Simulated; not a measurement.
# LaI2 (MoSi2 type): zero-pressure volume and bulk modulus with BLYP + D3(BJ)

What volume and stiffness does BLYP + D3(BJ) give for LaI2 (MoSi2 type)?

Program: an electronic-structure code. Level of theory: DFT BLYP + D3(BJ), scalar-relativistic, plane waves, PAW. These are calculated values, not measurements.

2 further runs of the same task are left out: 1 that didn't finish, 1 set aside as unsound or not needed.

## (1) The structure to begin with

It takes space group I4/mmm (No. 139, tetragonal). Conventional cell: a = 3.915 Å, b = 3.915 Å, c = 14.023 Å, α = 90.00°, β = 90.00°, γ = 90.00°. La (site symmetry 4/mmm) has 8 I at 3.35 Å as nearest neighbours. I (site symmetry 4mm) is surrounded by 4 La at 3.35 Å.

Structure file:

```cif
data_structure
_symmetry_space_group_name_H-M 'P 1'
_symmetry_Int_Tables_number 1
_cell_length_a 7.5379
_cell_length_b 7.5379
_cell_length_c 7.5379
_cell_angle_alpha 149.900
_cell_angle_beta 149.900
_cell_angle_gamma 43.089
_cell_volume 107.44
loop_
_atom_site_label
_atom_site_type_symbol
_atom_site_fract_x
_atom_site_fract_y
_atom_site_fract_z
_atom_site_occupancy
La1 La 0.00000 0.00000 0.00000 1
I1 I 0.36551 0.36551 0.00000 1
I2 I 0.63449 0.63449 0.00000 1
```

At PBE, an earlier run found 1.32 GPa for this cell of 35.815 Å³/atom (8×8×8 mesh), a metal on this mesh.

## (2) At the given cell

File input.yaml:

```yaml
crystal:
  lattice:
    - [-1.9573229483, 1.9573229483, 7.0112651678]
    - [1.9573229483, -1.9573229483, 7.0112651678]
    - [1.9573229483, 1.9573229483, -7.0112651678]
  atoms:
    - { symbol: La, position: [0.0, 0.0, 0.0] }
    - { symbol: I, position: [0.3655108962, 0.3655108962, 0.0] }
    - { symbol: I, position: [0.6344891038, 0.6344891038, 0.0] }
basis:
  ecutwfc: 420
  ecutrho_ratio: 4
kpoints:
  mp_grid: { grid: [8, 8, 8] }
hamiltonian:
  xc: blyp
  dispersion: d3bj
scf:
  occupations: { method: gaussian, width: 0.05 }
output:
  forces: true
  stress: true
  eigenvalues: true
relax:
  f_tol: 0.02
  max_steps: 40
  cell: { stress_tol: 0.2, fix: [volume] }
```

Run with:

```
$ dft run input.yaml --threads 4 --pin off --max-ram 6144MiB --backend cpu --events-out ev --progress --plain --runs-dir out
```

Log:

```text
Warning: RAYON_NUM_THREADS=4 ignored (pool sized by the plan → 4); use --threads N
basis.fft_grid_basis auto: the FFT boxes are laid along the combinations [[1, 0, 1], [0, 1, 1], [0, 0, 1]] of the cell's own vectors, 3.915, 3.915 and 7.538 Å long. The dense box has 27×27×54 points. Along the cell's own vectors, as sized, it would have 54×54×54, 4.00 times as many. Of the 16 symmetry operations that the crystal satisfies within crystal.symmetry.tolerance (time reversal apart; of a slab, those that keep its plane) the dense box along the cell's own vectors carries 16, and the one as laid loses 12 of those. basis.fft_grid_basis: typed keeps the cell's own vectors: state it where this run's energies or levels are differenced outside the engine with another run's, or held beside a run that keeps those vectors.
Engine: dft, aarch64-unknown-linux-gnu
Pseudopotentials: kind: paw
Pseudopotential: La, paw, valence charge 11, recommended cutoff 420 eV (normal), La.paw
Pseudopotential: I, paw, valence charge 17, recommended cutoff 420 eV (normal), I.paw
Functional definition: BLYP
  parameter beta = 0.0042
  parameter a = 0.04918
  parameter b = 0.132
  parameter c = 0.2533
  parameter d = 0.349
  exchange = b88_x(beta = beta)
  correlation = lyp_c(a = a, b = b, c = c, d = d)
Crystal: 3 atoms, lattice volume = 107.444 Å³
Basis set: ecut = 420 eV, 2123 PW (Γ), FFT grids on a1+a3, a2+a3, a3, exchange–correlation on 54×54×108 points (8 copies of the dense FFT grid, shifted against one another)
Bands: 27, of which v1, the nominal top of the filled ones, is band 23 counted from 1 (22 counted from 0)
Symmetry: 16 space group operations
Space group: I4/mmm (ITA 139), of the structure as read, at distance tolerance 4.8e-5 Å
k-points: 59 of 512
Non-local potential: La, projectors of the file, l = 0: 3, l = 1: 2, l = 2: 2, l = 3: 3
Non-local potential: I, projectors of the file, l = 0: 2, l = 1: 2, l = 2: 2, l = 3: 2
PAW form: soft (Blöchl's): semilocal exchange-correlation on the pseudo side does not see the compensation charge
PAW frozen core: La, regenerated for the run's functional, and the local potential with it (the file was generated under x = pbe(κ = 0.804, μ = 0.2195149727645171), c = pbe(β = 0.06672455060314922))
PAW frozen core: I, regenerated for the run's functional, and the local potential with it (the file was generated under x = pbe(κ = 0.804, μ = 0.2195149727645171), c = pbe(β = 0.06672455060314922))
PAW one-centre angular grid: La, 590 points (default); XC on 64 Gauss nodes
PAW one-centre angular grid: I, 590 points (default); XC on 64 Gauss nodes
Initial density: superposition of atomic densities (neutral atoms: chi_scale 0, normalization atom), corrected by the library's trained network
Initial wavefunctions: pseudopotential atomic-orbital guess
Functional: x = b88, c = lyp
SCF iter   1: F=—  HF=-21337.200668 eV  |F-HF|=—  |Δ(HF+E_count)|=         —  Δρ=7.04e-3  dr2=1.93e-1  ethr=1.77e-3  ⟨swp⟩=6.9  Hψ=6767  notcnv=0
preconditioner: auto → LDOS  [metal: Δε(μ)=0.020 eV  Ē_g=7.198 eV  σ=0.050 eV  W_gap=0.22  n_scr=24 (ndim 8)  ℏωp=14.8 eV  f_vac=0.042  D(μ)=2.22/eV (n_scr^D=12)  β→1.0]
SCF iter   2: F=—  HF=-21337.164485 eV  |F-HF|=—  |Δ(HF+E_count)|=   3.62e-2  Δρ=4.92e-3  dr2=6.87e-2  ethr=4.29e-4  ⟨swp⟩=3.8  Hψ=3650  notcnv=0  defer=16
SCF iter   3: F=—  HF=-21337.152014 eV  |F-HF|=—  |Δ(HF+E_count)|=   1.25e-2  Δρ=1.54e-3  dr2=7.09e-3  ethr=1.53e-4  ⟨swp⟩=3.7  Hψ=3263  notcnv=0  defer=16
SCF iter   4: F=—  HF=-21337.151348 eV  |F-HF|=—  |Δ(HF+E_count)|=   6.67e-4  Δρ=7.32e-4  dr2=7.28e-4  ethr=1.57e-5  ⟨swp⟩=2.0  Hψ=2980  notcnv=0  defer=16
SCF iter   5: F=—  HF=-21337.151446 eV  |F-HF|=—  |Δ(HF+E_count)|=   9.89e-5  Δρ=2.51e-4  dr2=7.58e-5  ethr=1.62e-6  ⟨swp⟩=2.0  Hψ=2699  notcnv=0  defer=16
SCF iter   6: F=—  HF=-21337.151532 eV  |F-HF|=—  |Δ(HF+E_count)|=   8.53e-5  Δρ=7.15e-5  dr2=5.35e-6  ethr=1.68e-7  ⟨swp⟩=3.0  Hψ=3173  notcnv=0  defer=16
SCF iter   7: F=—  HF=-21337.151541 eV  |F-HF|=—  |Δ(HF+E_count)|=   9.67e-6  Δρ=2.11e-5  dr2=2.74e-7  ethr=1.19e-8  ⟨swp⟩=2.0  Hψ=2323  notcnv=0  defer=16
SCF iter   8: F=-21337.151543 eV  HF=-21337.151543 eV  |F-HF|=4.47e-8  |Δ(HF+E_count)|=   1.16e-6  Δρ=4.63e-6  dr2=1.60e-8  ethr=2.22e-10  ⟨swp⟩=9.3  Hψ=8233  notcnv=0
SCF 1 converged in 8 iterations: F = -21337.151543 eV  dr2 = 1.60e-8
relax step   1: F+E_penalty+E_count = -21337.15154262 eV  Δ(F+E_penalty+E_count) = +0.000e0 eV  max|allowed force component| = 3.609e-1 eV/Å  Δτ_max = 0.0000 Å  P = +0.260 GPa  Ω = 107.444 Å³  fix = [volume]  reactions: volume +0.260 GPa  (8 SCF iters, dr2 threshold 1.00e-7 eV, accepted)
Basis set: ecut = 420 eV, 2139 PW (Γ), FFT grids on a1+a3, a2+a3, a3, exchange–correlation on 54×54×108 points (8 copies of the dense FFT grid, shifted against one another)
Initial density: handed on by an earlier stage of this run
Initial wavefunctions: those handed on with the density
iter 1 solved again at ethr=9.79e-5 eV; its pass at ethr=3.10e-3 eV (dr2=4.41e-2 eV) is discarded
SCF iter   1: F=—  HF=-21337.184987 eV  |F-HF|=—  |Δ(HF+E_count)|=         —  Δρ=5.50e-3  dr2=4.46e-2  ethr=9.79e-5  ⟨swp⟩=1.6  Hψ=10989  notcnv=0
preconditioner: auto → LDOS  [metal: Δε(μ)=0.004 eV  Ē_g=6.833 eV  σ=0.050 eV  W_gap=0.05  n_scr=24 (ndim 8)  ℏωp=14.8 eV  f_vac=0.011  D(μ)=2.39/eV (n_scr^D=12)  β→1.0]
SCF iter   2: F=—  HF=-21337.195390 eV  |F-HF|=—  |Δ(HF+E_count)|=   1.04e-2  Δρ=6.19e-3  dr2=7.74e-2  ethr=9.79e-5  ⟨swp⟩=3.0  Hψ=3617  notcnv=0
SCF iter   3: F=—  HF=-21337.174232 eV  |F-HF|=—  |Δ(HF+E_count)|=   2.12e-2  Δρ=1.21e-3  dr2=2.17e-3  ethr=9.79e-5  ⟨swp⟩=2.1  Hψ=3186  notcnv=0
SCF iter   4: F=—  HF=-21337.173769 eV  |F-HF|=—  |Δ(HF+E_count)|=   4.63e-4  Δρ=6.90e-5  dr2=1.16e-5  ethr=4.83e-6  ⟨swp⟩=2.0  Hψ=2706  notcnv=0
SCF iter   5: F=—  HF=-21337.173783 eV  |F-HF|=—  |Δ(HF+E_count)|=   1.36e-5  Δρ=3.26e-5  dr2=1.09e-6  ethr=2.58e-8  ⟨swp⟩=2.7  Hψ=2403  notcnv=0
SCF iter   6: F=-21337.173783 eV  HF=-21337.173783 eV  |F-HF|=8.23e-8  |Δ(HF+E_count)|=   3.34e-7  Δρ=9.54e-6  dr2=1.77e-7  ethr=6.67e-10  ⟨swp⟩=8.7  Hψ=8622  notcnv=0
SCF 2 converged in 6 iterations: F = -21337.173783 eV  dr2 = 1.77e-7
relax step   2: F+E_penalty+E_count = -21337.17378335 eV  Δ(F+E_penalty+E_count) = -2.224e-2 eV  max|allowed force component| = 2.461e-1 eV/Å  Δτ_max = 0.1123 Å  P = -1.318 GPa  Ω = 107.444 Å³  fix = [volume]  reactions: volume -1.318 GPa  (6 SCF iters, dr2 threshold 3.00e-7 eV, accepted)
iter 1 solved again at ethr=1.03e-5 eV; its pass at ethr=3.10e-3 eV (dr2=4.62e-3 eV) is discarded
SCF iter   1: F=—  HF=-21337.185960 eV  |F-HF|=—  |Δ(HF+E_count)|=         —  Δρ=1.63e-3  dr2=5.16e-3  ethr=1.03e-5  ⟨swp⟩=2.5  Hψ=10772  notcnv=0
preconditioner: auto → LDOS  [metal: Δε(μ)=0.009 eV  Ē_g=6.860 eV  σ=0.050 eV  W_gap=0.10  n_scr=24 (ndim 8)  ℏωp=14.8 eV  f_vac=0.018  D(μ)=2.43/eV (n_scr^D=12)  β→1.0]
SCF iter   2: F=—  HF=-21337.186873 eV  |F-HF|=—  |Δ(HF+E_count)|=   9.14e-4  Δρ=1.90e-3  dr2=7.64e-3  ethr=1.03e-5  ⟨swp⟩=3.0  Hψ=3525  notcnv=0
SCF iter   3: F=—  HF=-21337.184726 eV  |F-HF|=—  |Δ(HF+E_count)|=   2.15e-3  Δρ=3.22e-4  dr2=1.42e-4  ethr=1.03e-5  ⟨swp⟩=2.0  Hψ=2931  notcnv=0
SCF iter   4: F=—  HF=-21337.184711 eV  |F-HF|=—  |Δ(HF+E_count)|=   1.52e-5  Δρ=3.65e-5  dr2=1.17e-6  ethr=3.15e-7  ⟨swp⟩=2.0  Hψ=2690  notcnv=0
SCF iter   5: F=-21337.184713 eV  HF=-21337.184713 eV  |F-HF|=1.07e-7  |Δ(HF+E_count)|=   1.64e-6  Δρ=1.43e-5  dr2=2.82e-7  ethr=6.67e-10  ⟨swp⟩=9.1  Hψ=8645  notcnv=0
the search or the solves at the SCF's close seem to have found levels that the self-consistency loop had missed (the run counts 1). By its estimate they hold under 1e-12 electrons; where the run keeps them, the occupations were computed again with them
SCF 3 converged in 5 iterations: F = -21337.184713 eV  dr2 = 2.82e-7
relax step   3: F+E_penalty+E_count = -21337.18471275 eV  Δ(F+E_penalty+E_count) = -1.093e-2 eV  max|allowed force component| = 2.039e-2 eV/Å  Δτ_max = 0.0344 Å  P = -0.966 GPa  Ω = 107.444 Å³  energy of the carried Pulay correction = -7.144e-18 eV  fix = [volume]  reactions: volume -0.966 GPa  (5 SCF iters, dr2 threshold 3.00e-7 eV, accepted)
[... 10 lines left out ...]
relax step   4: F+E_penalty+E_count = -21337.18504815 eV  Δ(F+E_penalty+E_count) = -3.354e-4 eV  max|allowed force component| = 2.645e-3 eV/Å  Δτ_max = 0.0015 Å  P = -0.970 GPa  Ω = 107.444 Å³  energy of the carried Pulay correction = +1.429e-17 eV  fix = [volume]  reactions: volume -0.970 GPa  (6 SCF iters, dr2 threshold 2.60e-8 eV, accepted)
Basis set: ecut = 420 eV, 2131 PW (Γ), FFT grids on a1+a3, a2+a3, a3, exchange–correlation on 54×54×100 points (8 copies of the dense FFT grid, shifted against one another)
Initial wavefunctions: pseudopotential atomic-orbital guess (no wavefunctions were taken with the density)
iter 1 solved again at ethr=9.00e-8 eV; its pass at ethr=3.10e-3 eV (dr2=4.05e-5 eV) is discarded
SCF iter   1: F=—  HF=-21337.176492 eV  |F-HF|=—  |Δ(HF+E_count)|=         —  Δρ=4.55e-4  dr2=5.57e-6  ethr=9.00e-8  ⟨swp⟩=4.3  Hψ=12693  notcnv=0
preconditioner: auto → LDOS  [metal: Δε(μ)=0.013 eV  Ē_g=6.874 eV  σ=0.050 eV  W_gap=0.14  n_scr=24 (ndim 8)  ℏωp=14.8 eV  f_vac=0.019  D(μ)=2.46/eV (n_scr^D=12)  β→1.0]
SCF iter   2: F=—  HF=-21337.185067 eV  |F-HF|=—  |Δ(HF+E_count)|=   8.57e-3  Δρ=2.39e-5  dr2=2.18e-6  ethr=1.24e-8  ⟨swp⟩=2.4  Hψ=2380  notcnv=0
SCF iter   3: F=—  HF=-21337.185064 eV  |F-HF|=—  |Δ(HF+E_count)|=   2.93e-6  Δρ=1.56e-5  dr2=2.66e-7  ethr=4.85e-9  ⟨swp⟩=2.9  Hψ=3398  notcnv=0
SCF iter   4: F=—  HF=-21337.185067 eV  |F-HF|=—  |Δ(HF+E_count)|=   2.97e-6  Δρ=5.01e-6  dr2=2.45e-8  ethr=5.90e-10  ⟨swp⟩=2.0  Hψ=2921  notcnv=0
SCF iter   5: F=—  HF=-21337.185067 eV  |F-HF|=—  |Δ(HF+E_count)|=   9.49e-8  Δρ=1.22e-6  dr2=1.63e-9  ethr=5.45e-11  ⟨swp⟩=2.0  Hψ=2834  notcnv=0
SCF iter   6: F=-21337.185067 eV  HF=-21337.185067 eV  |F-HF|=2.40e-10  |Δ(HF+E_count)|=   8.23e-9  Δρ=3.00e-7  dr2=1.88e-10  ethr=1.07e-12  ⟨swp⟩=5.1  Hψ=6332  notcnv=0
SCF 5 converged in 6 iterations: F = -21337.185067 eV  dr2 = 1.88e-10
relax step   5: F+E_penalty+E_count = -21337.18506700 eV  Δ(F+E_penalty+E_count) = -1.885e-5 eV  max|allowed force component| = 2.659e-3 eV/Å  Δτ_max = 0.0000 Å  P = -0.970 GPa  Ω = 107.444 Å³  fix = [volume]  reactions: volume -0.970 GPa  stress off target by 2.98e-2 GPa on what of the cell is left free  SCF on the basis re-selected at this cell (its energy is not comparable with the rows above)  (6 SCF iters)
basis re-selected at this cell: Δ(F+E_penalty+E_count) = -1.885e-5 eV, ΔP = -0.001 GPa vs the last step (what re-selecting the basis moved, of the pressure what is left beyond the Pulay correction that the steps carried, after the strain that the cell walked since its last selection, with what the two solves' SCF thresholds leave and, on support functions, any second-order correction that the steps lacked; it is no measure of the basis error at this ecutwfc). The dense FFT grid was sized anew with the basis: this SCF ran on 27×27×50 points, the steps before it on 27×27×54, so part of this shift can come from that change (see relax.cell in the input reference). This SCF's stress stands 2.98e-2 GPa from its target on what of the cell is left free (relax.cell.stress_tol is 2.00e-1 GPa) and its largest allowed force component is 2.66e-3 eV/Å (relax.f_tol is 2.00e-2 eV/Å): within both
SCF converged after 6 iterations
Free energy (F): -21337.185067 eV
Harris-Foulkes:  -21337.185067 eV  (|F-HF|=2.40e-10)
Internal energy: -21337.181993 eV  (E = F + TS)
E sigma→0 (E₀):  -21337.183530 eV
Entropy (-TS):   -0.003074 eV (-1.025 meV/atom)
Fermi energy:    10.530244 eV
--- Per-component energies (eV) ---
  E_band       = -724.352233
  E_kinetic    = 572.908179
  E_local      = -4103.320855  (includes V_loc(G=0)·N_el)
  E_nonlocal   = -88.464445
  E_hartree    = 2092.313947
  E_xc         = -389.668243
  E_vxc        = -397.223886  (∫ρ·V_xc dr)
  E_paw        = -15111.341462  (= ΣΔE_a)
  E_vpaw       = -892.878942  (= ΣTr[D̂ρ^β])
  E_aug_tail   = 0.000099  (compensation charges beyond the density's cutoff)
  E_ewald      = -4306.963981
  E_disp       = -2.742612  (pairwise vdW)
  E_core_change = 0.097379  (= ΣΔE_core)
  E_smearing   = -0.003074  (= −TS)
  E_closure    = 0.000000  (closes the sum)
  Σ components = -21337.185067   (vs F -21337.185067, Δ=0.00e0)
--- Forces (eV/Å), atoms counted from 1 ---
  atom   1  La     0.00000000     0.00000000     0.00000000
  atom   2  I     -0.00000000     0.00000000    -0.00265864
  atom   3  I      0.00000000    -0.00000000     0.00265864
  max |Σ_I F_I| component: 8.67e-19 eV/Å
--- Stress (GPa, compression-positive) ---
       -0.955496       0.000000       0.000000
        0.000000      -0.955496      -0.000000
        0.000000      -0.000000      -1.000148
  P = ⅓ Tr σ = -0.9704 GPa (-9.704 kbar)
--- Band table (eV; the first three rows and the last of 59) ---
  k-point 0: bands = ["-35.5360", "-35.5358", "-35.5330", "-35.5328", "-35.5260", "-35.5260", "-35.5258", "-35.5258", "-35.5236", "-35.5222", "-23.3445", "-7.2712", "-6.7493", "-6.7493", "-3.9721", "-3.0803", "4.7253", "7.1721", "7.1721", "7.8597", "7.8597", "8.0988", "9.4198", "11.1243", "11.3785", "11.3785", "11.4008"]
  k-point 1: bands = ["-35.5361", "-35.5359", "-35.5326", "-35.5325", "-35.5261", "-35.5260", "-35.5260", "-35.5258", "-35.5234", "-35.5220", "-23.3343", "-7.2223", "-6.8704", "-6.8123", "-3.7726", "-3.1074", "4.9992", "6.7306", "7.0585", "7.1321", "7.4253", "7.9720", "10.0816", "11.2654", "11.3280", "11.3542", "11.3801"]
  k-point 2: bands = ["-35.5363", "-35.5362", "-35.5316", "-35.5316", "-35.5263", "-35.5262", "-35.5259", "-35.5259", "-35.5231", "-35.5217", "-23.3098", "-7.1189", "-7.0621", "-6.9605", "-3.4270", "-3.1141", "5.2843", "5.9179", "6.3273", "6.6251", "6.8363", "7.9323", "10.9883", "11.1484", "11.3333", "11.3465", "11.4250"]
  k-point 58: bands = ["-35.5359", "-35.5358", "-35.5330", "-35.5328", "-35.5264", "-35.5264", "-35.5254", "-35.5254", "-35.5236", "-35.5221", "-23.3445", "-7.2853", "-6.7494", "-6.7494", "-3.6401", "-3.4484", "5.8726", "6.4003", "7.4384", "7.4384", "7.5611", "7.5611", "9.3981", "10.9278", "11.1436", "11.3704", "11.3704"]
--- Relaxed structure (4 steps of the walk, 4 accepted, 1 SCFs on fresh bases) ---
  F+E_penalty+E_count = -21337.18506700 eV   max|allowed force component| = 2.659e-3 eV/Å   (the final SCF, on the basis selected at the relaxed cell)
  cell:  # Å, volume = 107.4438 Å³
    - [-1.9814434055925008, 1.9814434055925008, 6.8416054250055565]
    - [1.9814434055925008, -1.9814434055925008, 6.8416054250055565]
    - [1.9814434055925008, 1.9814434055925008, -6.8416054250055565]
  atoms:
    - { symbol: La, position: [-1.1752424581989341e-18, -1.175242458198937e-18, -2.9565601429576364e-33] }
    - { symbol: I, position: [0.3600620113724236, 0.3600620113724236, 1.371297355356516e-33] }
    - { symbol: I, position: [0.6399379886275766, 0.6399379886275766, 1.509108616476241e-33] }
```

Wall time 14 s (4 threads of Arm Neoverse V2, shared host); peak memory 0.53 GiB.

Relaxation path:

```csv
step,energy from step 1 (meV/atom),largest force component (eV/Å),pressure (GPa),volume (Å³/atom)
1,0.0,0.361,0.26,35.815
2,-7.4,0.246,-1.32,35.815
3,-11.1,0.020,-0.97,35.815
4,-11.2,0.003,-0.97,35.815
5,-11.2,0.003,-0.97,35.815
```

Step 1 is the start. Step 5 repeats the geometry before it on a plane-wave basis chosen anew for the final cell, which leaves the energy as it was. The run keeps the 16 symmetry operations that it found, so it can't reach a distortion that breaks them.

Result: volume 35.815 Å³/atom, pressure -0.97 GPa, a metal on this mesh.

## (3) Stepping to 35.583 Å³/atom

File input.yaml:

```yaml
crystal:
  lattice:
    - [-1.9771613738, 1.9771613738, 6.8268202578]
    - [1.9771613738, -1.9771613738, 6.8268202578]
    - [1.9771613738, 1.9771613738, -6.8268202578]
  atoms:
    - { symbol: La, position: [0.0, 0.0, 0.0] }
    - { symbol: I, position: [0.3600620114, 0.3600620114, 0.0] }
    - { symbol: I, position: [0.6399379886, 0.6399379886, 0.0] }
basis:
  ecutwfc: 420
  ecutrho_ratio: 4
kpoints:
  mp_grid: { grid: [8, 8, 8] }
hamiltonian:
  xc: blyp
  dispersion: d3bj
scf:
  occupations: { method: gaussian, width: 0.05 }
output:
  forces: true
  stress: true
  eigenvalues: true
relax:
  f_tol: 0.01
  max_steps: 40
  cell: { stress_tol: 0.1, fix: [volume] }
```

Run with:

```
$ dft run input.yaml --threads 4 --pin off --max-ram 6144MiB --backend cpu --events-out ev --progress --plain --runs-dir out
```

Log, shortened:

```text
Warning: RAYON_NUM_THREADS=4 ignored (pool sized by the plan → 4); use --threads N
[...]
[... 4 set-up lines as earlier in the session ...]
[...]
Crystal: 3 atoms, lattice volume = 106.749 Å³
[...]
  cell:  # Å, volume = 106.7487 Å³
    - [-1.9793363749869786, 1.9793363749869786, 6.8118251470413105]
    - [1.9793363749869786, -1.9793363749869786, 6.8118251470413105]
    - [1.9793363749869786, 1.9793363749869786, -6.8118251470413105]
  atoms:
    - { symbol: La, position: [-2.1175347263547215e-20, -2.1175347263547212e-20, 4.692873766119388e-36] }
    - { symbol: I, position: [0.3595961760920345, 0.3595961760920345, 5.687088818656417e-37] }
    - { symbol: I, position: [0.6404038239079656, 0.6404038239079656, -5.090915712403948e-36] }
```

Wall time 11 s (4 threads of Arm Neoverse V2, shared host); peak memory 0.52 GiB.

Step by step:

```csv
step,energy from step 1 (meV/atom),largest force component (eV/Å),pressure (GPa),volume (Å³/atom)
1,0.0,0.029,-0.73,35.583
2,-0.1,0.013,-0.83,35.583
3,-0.1,0.002,-0.82,35.583
4,-0.1,0.002,-0.82,35.583
```

Step 1 is the start. Step 4 repeats the geometry before it on a plane-wave basis chosen anew for the final cell, which leaves the energy as it was. The run keeps the 16 symmetry operations that it found, so it can't reach a distortion that breaks them.

In short: volume 35.583 Å³/atom, pressure -0.82 GPa, a metal on this mesh.

## (4) Stepping to 34.413 Å³/atom

File input.yaml:

```yaml
crystal:
  lattice:
    - [-1.957396257, 1.957396257, 6.7363189069]
    - [1.957396257, -1.957396257, 6.7363189069]
    - [1.957396257, 1.957396257, -6.7363189069]
  atoms:
    - { symbol: La, position: [0.0, 0.0, 0.0] }
    - { symbol: I, position: [0.3595961761, 0.3595961761, 0.0] }
    - { symbol: I, position: [0.6404038239, 0.6404038239, 0.0] }
basis:
  ecutwfc: 420
  ecutrho_ratio: 4
kpoints:
  mp_grid: { grid: [8, 8, 8] }
hamiltonian:
  xc: blyp
  dispersion: d3bj
scf:
  occupations: { method: gaussian, width: 0.05 }
output:
  forces: true
  stress: true
  eigenvalues: true
relax:
  f_tol: 0.04
  max_steps: 40
  cell: { stress_tol: 0.4, fix: [volume] }
```

Run with:

```
$ dft run input.yaml --threads 4 --pin off --max-ram 6144MiB --backend cpu --events-out ev --progress --plain --runs-dir out
```

Log, shortened:

```text
Warning: RAYON_NUM_THREADS=4 ignored (pool sized by the plan → 4); use --threads N
[...]
[... 4 set-up lines as earlier in the session ...]
[...]
Crystal: 3 atoms, lattice volume = 103.238 Å³
[...]
  cell:  # Å, volume = 103.2381 Å³
    - [-1.9640379249128543, 1.9640379249128543, 6.690836337921672]
    - [1.9640379249128543, -1.9640379249128543, 6.690836337921672]
    - [1.9640379249128543, 1.9640379249128543, -6.690836337921672]
  atoms:
    - { symbol: La, position: [-2.3220872150566867e-37, 8.1273052526984e-36, 7.895096531192731e-36] }
    - { symbol: I, position: [0.3577458187077433, 0.3577458187077433, -6.213765471106361e-36] }
    - { symbol: I, position: [0.6422541812922569, 0.6422541812922569, -5.531601933773597e-36] }
```

It took 10 s on 4 threads of Arm Neoverse V2, shared host; peak memory 0.51 GiB.

Step by step:

```csv
step,energy from step 1 (meV/atom),largest force component (eV/Å),pressure (GPa),volume (Å³/atom)
1,0.0,0.139,0.52,34.413
2,-1.0,0.088,0.03,34.413
3,-1.4,0.006,0.15,34.413
4,-1.4,0.006,0.15,34.413
```

Step 1 is the start. Step 4 repeats the geometry before it on a plane-wave basis chosen anew for the final cell, which leaves the energy as it was.

Result: volume 34.413 Å³/atom, pressure 0.15 GPa, a metal on this mesh.

(Continued in part 2 of 3.)
